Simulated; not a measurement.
# Two states of TiCl2

```
Ti Cl
1.0
     6.03541    0.00000    0.00000
     0.00000    6.03541    0.00000
     0.00000    0.00000    3.96739
Ti Cl
2 4
Direct
  0.00000 0.00000 0.00000
  0.50000 0.50000 0.50000
  0.30400 0.30400 0.00000
  0.69600 0.69600 0.00000
  0.80400 0.19600 0.50000
  0.19600 0.80400 0.50000
```

Method: PBE, with U_eff = 5.54 eV on Ti d (all-electron-ortho-atomic projectors); PAW, plane waves to 420 eV, 4×4×6 Γ-centred mesh, fermi-dirac occupations (width 0.0307 eV), atoms fixed.

State A: Ti1 up, Ti2 down (collinear spin). State B: Ti1 up, Ti2 up (collinear spin).

Task: Compare the two self-consistent states.

Result: State B is lower by 2.9 meV an atom at zero smearing.

| state | free energy (meV/atom) | largest moment in a small sphere (μB) | net moment (μB/cell) | gap on mesh (eV) | pressure (GPa) | largest force (eV/Å) |
| --- | --- | --- | --- | --- | --- | --- |
| A | 2.9 | 1.61 | 0.00 | 4.46 | 2.7 | 0.05 |
| B | 0.0 | 1.62 | 4.00 | 4.19 | 2.6 | 0.06 |

Origin: a known structure type with other elements, at an estimated volume, so it need not be a known compound.

Time and hardware: of two timed runs behind this (inputs of 6 atoms), the shorter took 38 s of wall time and the longer 41 s, on one thread (processor not recorded). Launch command: `dft run input.yaml --threads 1 --pin off --max-ram 2560MiB --backend cpu --events-out ev --progress --plain --runs-dir out`. The program was a development build.
